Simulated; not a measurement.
Input and command of a plane-wave DFT calculation:

```yaml
crystal:
  lattice:
    - [8.644101031, 0.0, 0.0]
    - [-4.3220505155, 7.4860110857, 0.0]
    - [0.0, 0.0, 3.5563634942]
  atoms:
    - { symbol: Ni, position: [0.3333333333, 0.6666666667, 0.25] }
    - { symbol: Ni, position: [0.6666666667, 0.3333333333, 0.75] }
    - { symbol: Bi, position: [0.8028061008, 0.6056122017, 0.25] }
    - { symbol: Bi, position: [0.1971938992, 0.8028061008, 0.75] }
    - { symbol: Bi, position: [0.3943877983, 0.1971938992, 0.25] }
    - { symbol: Bi, position: [0.1971938992, 0.3943877983, 0.75] }
    - { symbol: Bi, position: [0.8028061008, 0.1971938992, 0.25] }
    - { symbol: Bi, position: [0.6056122017, 0.8028061008, 0.75] }
basis:
  ecutwfc: 420
kpoints:
  mp_grid: { grid: [3, 3, 6] }
hamiltonian:
  xc: pbe
scf:
  occupations: { method: gaussian, width: 0.1 }
  lower_state_search: "off"
output:
  forces: true
  stress: true
  eigenvalues: true
relax:
  adjacent_minimum: "off"
  f_tol: 0.04
  max_steps: 70
  cell: { stress_tol: 0.4 }
```

```bash
dft run input.yaml --threads 1 --pin off --max-ram 2560MiB --backend cpu --events-out ev --progress --plain --runs-dir out
```

Processor: Intel(R) Xeon(R) Platinum 8259CL CPU @ 2.50GHz (Skylake/Cascade Lake), 1 thread, on a host shared with other jobs.

**Question.** Estimate time, memory and problem size.

**Answer.** About 84 s on 1 thread of Intel(R) Xeon(R) Platinum 8259CL CPU @ 2.50GHz (Skylake/Cascade Lake) (shared host), peak memory 0.64 GiB. It solves 76 bands at 12 k points (the mesh reduced by the symmetry that the task leaves, which can be less than the crystal's) with about 4483 plane waves (on the last cell), in 30 SCF iterations over 4 ionic steps.
